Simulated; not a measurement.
The calculation used DFT PBE, scalar-relativistic, plane waves, PAW, and for the lanthanide a 4f-in-core norm-conserving potential. All cells share a 690 eV cutoff and Γ-centred k meshes spaced at most about 0.3 Å⁻¹ (about 0.25 or finer for metals, 2π included). No spin polarisation.

Each guess is relaxed in cell and atoms at zero pressure, on a coarse mesh first where it starts far from rest and then on a converged one. The steps can't lower the symmetry of the start, but it can rise. Energies are static (0 K, no zero-point motion).

Two unrelaxed guesses for SmSi4:

A.

```cif
data_structure
_symmetry_space_group_name_H-M 'Pm-3m'
_symmetry_Int_Tables_number 221
_cell_length_a 4.4229
_cell_length_b 4.4229
_cell_length_c 4.4229
_cell_angle_alpha 90.000
_cell_angle_beta 90.000
_cell_angle_gamma 90.000
_cell_volume 86.52
loop_
_atom_site_label
_atom_site_type_symbol
_atom_site_symmetry_multiplicity
_atom_site_Wyckoff_symbol
_atom_site_fract_x
_atom_site_fract_y
_atom_site_fract_z
_atom_site_occupancy
Sm1 Sm 1 a 0.00000 0.00000 0.00000 1
Si1 Si 3 d 0.50000 0.00000 0.00000 1
Si2 Si 1 b 0.50000 0.50000 0.50000 1
```

B.

```cif
data_structure
_symmetry_space_group_name_H-M 'I4/mmm'
_symmetry_Int_Tables_number 139
_cell_length_a 6.1463
_cell_length_b 6.1463
_cell_length_c 5.2505
_cell_angle_alpha 90.000
_cell_angle_beta 90.000
_cell_angle_gamma 90.000
_cell_volume 198.34
loop_
_atom_site_label
_atom_site_type_symbol
_atom_site_symmetry_multiplicity
_atom_site_Wyckoff_symbol
_atom_site_fract_x
_atom_site_fract_y
_atom_site_fract_z
_atom_site_occupancy
Sm1 Sm 2 b 0.00000 0.00000 0.50000 1
Si1 Si 8 j 0.32779 0.00000 0.50000 1
```

Task: Which guess leads to the lower structure, and by how much?

Result: B ends lower, by 1.03 eV/atom. A: Pm-3m at 17.3 Å³/atom → Pm-3m at 29.9 Å³/atom; B: I4/mmm at 19.8 Å³/atom → I4/mmm at 24.9 Å³/atom. Counting Si atoms around Sm (those within 1.25 times the shortest such distance or 1.15 times the sum of covalent radii), the end of A has Sm 6 and the end of B has Sm 4. The end of B holds Si–Si chains (shortest 2.52 Å); in the end of A the shortest Si–Si distance is 3.75 Å. End of A. Conventional cell: a = 5.309 Å. Around Sm lie 6 Si at 2.65 Å; around Si on a site of symmetry 4/mmm lie 2 Sm at 2.65 Å and 12 Si at 3.75 Å; Si on a site of symmetry m-3m is surrounded by 12 Si at 3.75 Å (long contacts). End of B. Conventional cell: a = 8.679 Å, c = 3.308 Å. Sm has 4 Si at 3.00 Å and 2 Sm at 3.31 Å; Si is surrounded by 4 Si at 2.52 Å, 1 Si at 2.68 Å, 1 Sm at 3.00 Å and 2 Si at 3.31 Å.

Ends held by symmetry can be saddle points. Neither end is the lowest form computed: that has space group P-6m2 (No. 187) and lies 0.57 eV/atom below the better end. Even the lowest of the cells shown lies +0.48 eV/atom against the elements. Some structure types and database cells were kept out of the candidates from the start, so a known form may be missing.

The lanthanide is trivalent by construction, without f bands, f moments or other valences. The reference runs of the other elements, and any phases without the lanthanide, used 420 eV, which shifts energies against them by under 10 meV/atom. The lanthanide's reference is the lowest of its hcp, dhcp and fcc cells.
